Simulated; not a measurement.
All numbers below come from an electronic-structure code, DFT PBE, scalar-relativistic, plane waves, PAW. Settings: cutoff 420 eV, Γ-centred meshes spaced at most about 0.3 Å⁻¹, and about 0.25 Å⁻¹ or finer for metals (2π included), Gaussian smearing. No spin polarisation in the final relaxations.

Temperature and zero-point effects are left out.

Compare these two cells of Zr₃Ti₂N₅, each relaxed at this level.

A.

```
CELL_PARAMETERS angstrom
1.57969 0.91203 12.86771
-1.57969 0.91203 12.86771
0.00000 -1.82407 12.86771
ATOMIC_POSITIONS crystal
Zr 0.09643 0.09643 0.09643
Zr 0.90357 0.90357 0.90357
Zr 0.50000 0.50000 0.50000
Ti 0.69713 0.69713 0.69713
Ti 0.30287 0.30287 0.30287
N 0.39477 0.39477 0.39477
N 0.00000 0.00000 0.00000
N 0.60523 0.60523 0.60523
N 0.20199 0.20199 0.20199
N 0.79801 0.79801 0.79801
```

B.

```
CELL_PARAMETERS angstrom
-1.58687 1.58687 11.15272
1.58687 -1.58687 11.15272
1.58687 1.58687 -11.15272
ATOMIC_POSITIONS crystal
Zr 0.39476 0.39476 0.00000
Zr 0.00000 0.00000 0.00000
Zr 0.60524 0.60524 0.00000
Ti 0.79546 0.79546 0.00000
Ti 0.20454 0.20454 0.00000
N 0.70376 0.70376 0.00000
N 0.29624 0.29624 0.00000
N 0.89538 0.89538 0.00000
N 0.50000 0.50000 0.00000
N 0.10462 0.10462 0.00000
```

Problem. Which form is favoured at zero pressure, and by what margin per atom?

Solution. A is lower, by 8 meV/atom. A has Zr and Ti ordered on rock salt sites, space group R-3m (No. 166), 11.1 Å³/atom and no gap on its mesh; B has Zr and Ti ordered on rock salt sites, space group I4/mmm (No. 139), 11.2 Å³/atom and no gap. In A, Zr on a site of symmetry 3m is surrounded by 6 N at 2.27 Å, 3 Ti at 3.13 Å and 9 Zr at 3.16–3.27 Å; Ti is surrounded by 6 N at 2.17–2.18 Å, 3 Ti at 2.98 Å and 3 Zr at 3.13 Å; N on a site of symmetry 3m has 3 Ti at 2.18 Å and 3 Zr at 2.27 Å; 3 more sites not described. In B, Zr on a site of symmetry 4mm has 6 N at 2.20–2.35 Å, 4 Ti at 3.15 Å and 8 Zr at 3.17–3.25 Å; Ti has 1 N at 2.05 Å, 5 N at 2.23–2.24 Å, 8 Ti at 3.02–3.17 Å and 4 Zr at 3.15 Å; N on a site of symmetry 4mm is surrounded by 1 Ti at 2.05 Å, 1 Zr at 2.20 Å and 4 Ti at 2.24 Å; 3 more sites not described. Both come from invented guesses.

For metals, differences of a few meV/atom aren't resolved. Cells relaxed within their symmetry can be saddle points.

Time and hardware: of two of the runs behind this (PBE cell relaxation; inputs of 10 atoms), the shorter took 1.8 min of wall time and the longer 2.8 min, on 4 threads of Arm Neoverse V1. Launch command: `dft run input.yaml --threads 4 --pin off --max-ram 8192MiB --backend cpu --events-out ev --progress --plain --runs-dir out`. The hosts were shared, and the program was a development build.
